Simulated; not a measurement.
All numbers below come from an electronic-structure code, DFT PBE, scalar-relativistic, plane waves, PAW. Cutoff 420 eV, Γ-centred meshes of about 0.25 Å⁻¹ or finer for metals and 0.3 Å⁻¹ for insulators (2π included), Gaussian smearing. No spin polarisation.

All energies are static (0 K, no zero-point motion).

Compare these two cells of Sn₂GeO₃, each relaxed at this level.

A.

```cif
data_structure
_symmetry_space_group_name_H-M 'Pmmn:1'
_symmetry_Int_Tables_number 59
_cell_length_a 4.0124
_cell_length_b 10.6764
_cell_length_c 4.9814
_cell_angle_alpha 90.000
_cell_angle_beta 90.000
_cell_angle_gamma 90.000
_cell_volume 213.39
loop_
_atom_site_label
_atom_site_type_symbol
_atom_site_symmetry_multiplicity
_atom_site_Wyckoff_symbol
_atom_site_fract_x
_atom_site_fract_y
_atom_site_fract_z
_atom_site_occupancy
Sn1 Sn 4 e 0.00000 0.83400 0.76266 1
Ge1 Ge 2 b 0.00000 0.50000 0.80044 1
O1 O 4 e 0.00000 0.66053 0.01871 1
O2 O 2 a 0.00000 0.00000 0.02751 1
```

B.

```cif
data_structure
_symmetry_space_group_name_H-M 'P4/nmm:1'
_symmetry_Int_Tables_number 129
_cell_length_a 3.7922
_cell_length_b 3.7922
_cell_length_c 14.7009
_cell_angle_alpha 90.000
_cell_angle_beta 90.000
_cell_angle_gamma 90.000
_cell_volume 211.41
loop_
_atom_site_label
_atom_site_type_symbol
_atom_site_symmetry_multiplicity
_atom_site_Wyckoff_symbol
_atom_site_fract_x
_atom_site_fract_y
_atom_site_fract_z
_atom_site_occupancy
Sn1 Sn 2 c 0.00000 0.50000 0.59434 1
Sn2 Sn 2 c 0.50000 0.00000 0.75573 1
Ge1 Ge 2 c 0.00000 0.50000 0.93386 1
O1 O 4 f 0.50000 0.50000 0.67487 1
O2 O 2 a 0.50000 0.50000 0.00000 1
```

Question: Which arrangement of the elements on these sites is preferred, and by what margin?

Answer: A is lower, by 4 meV/atom. The two share one framework of sites and differ in which element sits where. A has space group Pmmn (No. 59), 17.8 Å³/atom and a gap of 0.74 eV on its mesh; B has space group P4/nmm (No. 129), 17.6 Å³/atom and a gap of 0.84 eV. Counting O atoms around Ge and Sn (those within 1.25 times the shortest such distance or 1.15 times the sum of covalent radii), A and B both have Sn 4, Ge 4. Both come from trial cells of a structure search.

Weakly bound directions are ill-defined at this level, which has no dispersion term (Pmmn, P4/nmm), and this can change margins and order among such cells. Kohn–Sham gaps at this level usually fall short of measured ones. With atoms moved at random, B (by 9 meV/atom) fell into a lower structure. A had no clear such test and can be a saddle point.

Timing: of two of the runs behind this (PBE cell relaxation; inputs of 12 atoms), the shorter needed 13 min of wall time and the longer 35 min, on one thread of Intel Xeon at 2.7 GHz. Launch command: `dft run input.yaml --threads 1 --pin off --max-ram 2560MiB --backend cpu --events-out ev --progress --plain --runs-dir out`. The hosts were shared with other jobs. The program was a development build.
